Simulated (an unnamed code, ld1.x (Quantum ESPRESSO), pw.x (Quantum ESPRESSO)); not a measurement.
Equation-of-state test of one TM potential (tungsten (W))

| Item | Value |
| --- | --- |
| Element | tungsten |
| Generator | ld1.x (Quantum ESPRESSO) 7.5 |
| Type | norm-conserving Troullier–Martins (Kleinman–Bylander form) |
| Functional | PBEsol |
| Relativity | scalar-relativistic |
| Frozen core | [Xe] 4f14 |
| Valence charge | 6 |
| Reference configuration | 5d4 6s2 6p0 |
| Partial waves | 6p (bound, empty): rc 3.25 bohr; 5d (bound): rc 2.20 bohr; 6s (bound): rc 2.20 bohr |
| Local potential | the s channel |
| Core correction | Bessel-smoothed model core inside 2.54 bohr |

Atomic tests: cutoffs needed: 30 Ry and 35 Ry (the cutoffs (Ry, on a coarse ladder) from which the occupation-weighted sum of valence levels, in a spherical-Bessel basis at the reference potential, stays within 10 and 1 mRy of its value at 400 Ry); ghost test: no extra level below or beside the all-electron valence levels (p, d, s, f tested) (spherical-Bessel basis up to 400 Ry, 20 bohr box); largest excitation error: -209 meV (all-electron minus pseudo) for 5d3 6s0 6p0, out of 7 test configurations.

Crystal test: fcc W in pw.x 7.5, no spin, 14³ k-points, Fermi–Dirac smearing 0.01 Ry, cutoffs 50/200 Ry. The reference is all-electron LAPW (unnamed code) with the same functional, mesh and smearing; V0 and B0 come from Birch–Murnaghan fits to the pressures at five volumes. Errors are pseudo minus all-electron; Δ is the rms difference of the E(V) curves that follow from these fits, minima aligned, over ±6 % about the mean V0. Mesh and smearing are coarse, so the numbers serve the comparison and aren't converged zero-temperature values; the lattice is a test structure that the element need not adopt.

```csv
V (Å³/atom),P all-electron (GPa),P pseudo (GPa)
15.195,17.15,24.89
15.595,8.12,15.05
15.995,0.14,6.37
16.395,-6.90,-1.29
16.795,-13.11,-8.04
```

All-electron: a0 = 4.000 Å (V0 = 16.00 Å³/atom), B0 = 298.8 GPa.

Pseudopotential: mean pressure error (GPa): +6.31; a0 (Å): 4.027; a0 error (%): +0.66; B0 error (%): +0.4; Δ (meV/atom): 21.2. The largest radius (3.25 bohr) exceeds half the bond length (2.67 bohr), so the spheres overlap, which is one possible source of error among others. This is a poor potential for the solid.

At the middle volume, how do free energy and pressure move when the wave cutoff is lowered (ecutrho kept at four times it)?

```
cutoff (Ry)  shift of F (meV/atom)  shift of P (GPa)
         22                 +969.9            -40.80
         30                  +37.9             -3.11
         40                   +3.5             +0.13
```

Input at the middle volume:

```
&control
  calculation='scf', prefix='x', pseudo_dir='./', outdir='./tmp', tstress=.true., disk_io='none'
/
&system
  ibrav=0, nat=1, ntyp=1, ecutwfc=50, ecutrho=200, nbnd=10,
  occupations='smearing', smearing='fd', degauss=0.01
/
&electrons
  conv_thr=1e-09, mixing_beta=0.4, electron_maxstep=70
/
ATOMIC_SPECIES
W 1.0 W.UPF
CELL_PARAMETERS angstrom
  0.00000000 1.99979164 1.99979164
  1.99979164 0.00000000 1.99979164
  1.99979164 1.99979164 0.00000000
ATOMIC_POSITIONS crystal
W 0.0000 0.0000 0.0000
K_POINTS automatic
14 14 14 0 0 0
```

```bash
pw.x < W.scf.in > W.scf.out
```

Lines of the output:

```
Message from routine setup:
     using ibrav=0 with symmetry is DISCOURAGED, use correct ibrav instead
     lattice parameter (alat)  =       5.3444  a.u.
     unit-cell volume          =     107.9396 (a.u.)^3
     number of electrons       =         6.00
     number of Kohn-Sham states=           10
     kinetic-energy cutoff     =      50.0000  Ry
     charge density cutoff     =     200.0000  Ry
     scf convergence threshold =      1.0E-09
     Exchange-correlation= PBESOL
     number of k points=   104  Fermi-Dirac smearing, width (Ry)=  0.0100
     iteration #  1     ecut=    50.00 Ry     beta= 0.40
     total energy              =     -18.58350537 Ry
     estimated scf accuracy    <       0.03473335 Ry
     iteration #  2     ecut=    50.00 Ry     beta= 0.40
     total energy              =     -18.58205095 Ry
     estimated scf accuracy    <       0.00601596 Ry
     iteration #  3     ecut=    50.00 Ry     beta= 0.40
     total energy              =     -18.58289521 Ry
     estimated scf accuracy    <       0.00010207 Ry
     iteration #  4     ecut=    50.00 Ry     beta= 0.40
     total energy              =     -18.58290182 Ry
     estimated scf accuracy    <       0.00000468 Ry
     iteration #  5     ecut=    50.00 Ry     beta= 0.40
     total energy              =     -18.58290271 Ry
     estimated scf accuracy    <       0.00000090 Ry
     iteration #  6     ecut=    50.00 Ry     beta= 0.40
     total energy              =     -18.58290282 Ry
     estimated scf accuracy    <          2.6E-09 Ry
     iteration #  7     ecut=    50.00 Ry     beta= 0.40
     the Fermi energy is    14.8403 ev
!    total energy              =     -18.58290282 Ry
     estimated scf accuracy    <          2.8E-10 Ry
     smearing contrib. (-TS)   =      -0.00510765 Ry
     The total energy is F=E-TS. E is the sum of the following terms:
     one-electron contribution =      10.98249277 Ry
     hartree contribution      =       0.16483449 Ry
     xc contribution           =      -7.88700652 Ry
     ewald contribution        =     -21.83811591 Ry
     convergence has been achieved in   7 iterations
          total   stress  (Ry/bohr**3)                   (kbar)     P=       63.69
     Message from routine punch:
     Nothing written, as per user request (disk_io='none')
```

The run at the middle volume (104 k-points, 7 iterations) took about 6.3 s on one core of a shared host (Neoverse-V1, 32 threads, 247 GiB, load 38).
